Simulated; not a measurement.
Input

```yaml
crystal:
  lattice:
    - [2.9418864961, 0.0, 0.0]
    - [0.0, 2.9418864961, 0.0]
    - [0.0, 0.0, 2.9418864961]
  atoms:
    - { symbol: Zr, position: [0.0, 0.0, 0.0] }
hamiltonian:
  xc: rpbe
  pseudopotentials:
    kind: paw
    paw:
      Zr: "pseudopotentials/Zr.paw"
basis:
  ecutwfc: 420
  fft_grid_basis: typed
kpoints:
  mp_grid: { grid: [17, 17, 17], shift: [0, 0, 0] }
magnetization:
  spin_polarized: false
scf:
  occupations: { method: fermi_dirac, width: 0.1 }
```

Terminal output

```
Engine: dft, aarch64-unknown-linux-gnu
Pseudopotentials: kind: paw
Pseudopotential: Zr, paw, valence charge 12, recommended cutoff 420 eV (normal) 
Functional definition: RPBE
  parameter kappa = 0.804
  parameter beta = 0.06672455060314922
  exchange = rpbe_x(kappa = kappa, mu = beta*pi^2/3)
  correlation = pbe_c(beta = beta)
Crystal: 1 atoms, lattice volume = 25.461 Å³
Basis set: ecut = 420 eV, 485 PW (Γ)
Bands: 10, of which v1, the nominal top of the filled ones, is band 6 counted from 1 (5 counted from 0)
Symmetry: 48 space group operations
Space group: Pm-3m (ITA 221), of the structure as read, at distance tolerance 2.9e-5 Å
k-points: 165 of 4913
Non-local potential: Zr, projectors of the file, l = 0: 3, l = 1: 2, l = 2: 2, l = 3: 2
PAW form: soft (Blöchl's): semilocal exchange-correlation on the pseudo side does not see the compensation charge
PAW frozen core: Zr, regenerated for the run's functional, and the local potential with it (the file was generated under x = pbe(κ = 0.804, μ = 0.2195149727645171), c = pbe(β = 0.06672455060314922))
PAW one-centre angular grid: Zr, 590 points (default); XC on 64 Gauss nodes
Initial density: superposition of atomic densities (neutral atoms: chi_scale 0, normalization atom), corrected by the library's trained network
Initial wavefunctions: pseudopotential atomic-orbital guess
Functional: x = rpbe, c = pbe(β = 0.06672455060314922)
SCF iter   1: F=—  HF=-4189.811304 eV  |F-HF|=—  |Δ(HF+E_count)|=         —  Δρ=4.10e-3  dr2=5.48e-3  ethr=1.77e-3  ⟨swp⟩=5.0  Hψ=9256  notcnv=0
SCF iter   2: F=—  HF=-4189.809898 eV  |F-HF|=—  |Δ(HF+E_count)|=   1.41e-3  Δρ=2.32e-3  dr2=1.79e-3  ethr=4.57e-5  ⟨swp⟩=1.0  Hψ=2970  notcnv=0
SCF iter   3: F=—  HF=-4189.809572 eV  |F-HF|=—  |Δ(HF+E_count)|=   3.26e-4  Δρ=2.31e-4  dr2=7.53e-6  ethr=1.49e-5  ⟨swp⟩=2.2  Hψ=2183  notcnv=0
SCF iter   4: F=—  HF=-4189.809576 eV  |F-HF|=—  |Δ(HF+E_count)|=   4.24e-6  Δρ=6.37e-5  dr2=4.79e-7  ethr=6.28e-8  ⟨swp⟩=2.6  Hψ=2869  notcnv=0
iter 5 did not close the SCF: its close was put off for the readings that it lacked (scf_convergence_deferred on its scf_iter line)
SCF iter   5: F=-4189.809576 eV  HF=-4189.809576 eV  |F-HF|=3.11e-10  |Δ(HF+E_count)|=   1.68e-7  Δρ=1.47e-5  dr2=2.15e-8  ethr=3.99e-9  ⟨swp⟩=2.5  Hψ=2687  notcnv=0
SCF iter   6: F=-4189.809576 eV  HF=-4189.809576 eV  |F-HF|=4.64e-11  |Δ(HF+E_count)|=   1.52e-9  Δρ=7.66e-7  dr2=1.42e-10  ethr=1.79e-10  ⟨swp⟩=1.0  Hψ=4974  notcnv=0
SCF 1 converged in 6 iterations: F = -4189.809576 eV  dr2 = 1.42e-10
SCF converged after 6 iterations
Free energy (F): -4189.809576 eV
Harris-Foulkes:  -4189.809576 eV  (|F-HF|=4.64e-11)
Internal energy: -4189.749790 eV  (E = F + TS)
E sigma→0 (E₀):  -4189.779683 eV
Entropy (-TS):   -0.059786 eV (-59.786 meV/atom)
Fermi energy:    12.388635 eV
--- Per-component energies (eV) ---
  E_band       = -113.583614
  E_kinetic    = 332.766152
  E_local      = -705.758274  (includes V_loc(G=0)·N_el)
  E_nonlocal   = 81.278280
  E_hartree    = 224.193217
  E_xc         = -161.153297
  E_vxc        = -189.911690  (∫ρ·V_xc dr)
  E_paw        = -2961.082870  (= ΣΔE_a)
  E_vpaw       = -80.344230  (= ΣTr[D̂ρ^β])
  E_aug_tail   = 0.000025  (compensation charges beyond the density's cutoff)
  E_ewald      = -999.915397
  E_core_change = -0.077627  (= ΣΔE_core)
  E_smearing   = -0.059786  (= −TS)
  E_closure    = -0.000000  (closes the sum)
  Σ components = -4189.809576   (vs F -4189.809576, Δ=0.00e0)
```

Cost: the run behind this needed 1.1 s on 2 threads (processor not recorded). The program was a development build.
